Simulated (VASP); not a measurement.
Wanted: the native input for a VASP 6.6.1 run.

```
Task                   : electron localisation function
Functional             : PBEsol
Potentials or basis    : VASP PAW PBE potentials, release 64 (Mo_sv, As)
Cutoff                 : 520 eV
k mesh                 : 8 × 8 × 8
Occupations            : gaussian, width 0.02 eV
Spin                   : no spin polarisation
Further INCAR settings : ALGO = Normal; EDIFF = 1e-06
```

The structure of MoAs2 lies in POSCAR:

```
MoAs2
1.0
    0.0000000000      3.0672300000      3.0672300000
    3.0672300000      0.0000000000      3.0672300000
    3.0672300000      3.0672300000      0.0000000000
Mo As
1 2
Direct
    0.0000000000      0.0000000000      0.0000000000
    0.2500000000      0.2500000000      0.2500000000
    0.7500000000      0.7500000000      0.7500000000
```

The cell was built by a generator and needn't be a form met in nature.

One way to write it, as run:

INCAR

```
SYSTEM = MoAs2
PREC     = Accurate       ! precision mode
ENCUT    = 520            ! plane-wave cutoff, eV
EDIFF    = 1E-6           ! SCF threshold, eV
ISMEAR   = 0              ! smearing method
SIGMA    = 0.02           ! smearing width, eV
LREAL    = .False.        ! projectors in reciprocal space
LASPH    = .True.         ! aspherical terms in the spheres
NELM     = 60             ! most SCF steps
ALGO     = Normal         ! electronic algorithm
ISIF     = 2              ! what is computed and relaxed
LWAVE    = .False.        ! write WAVECAR
LCHARG   = .True.         ! write CHGCAR
GGA      = PS             ! functional
LELF     = .True.         ! ELF
```

KPOINTS

```
regular mesh
0
Gamma
  8 8 8
  0 0 0
```

Potentials or basis: VASP PAW PBE potentials, release 64 (Mo_sv, As).

Command:

```console
$ cat potpaw_PBE.64/Mo_sv/POTCAR potpaw_PBE.64/As/POTCAR > POTCAR
$ mpirun -np 1 vasp_std > vasp.out
```

Results of the run:

```yaml
Pressure: -4.6 GPa
Band_gap_on_the_k_mesh: none (metal or under the smearing width)
```

Caveat: the PAW data sets were made with another functional, which shifts forces and pressure a little.

It took 13 s on 1 thread of Intel(R) Xeon(R) 6975P-C (Granite Rapids), on a shared host, peak memory 0.18 GiB.
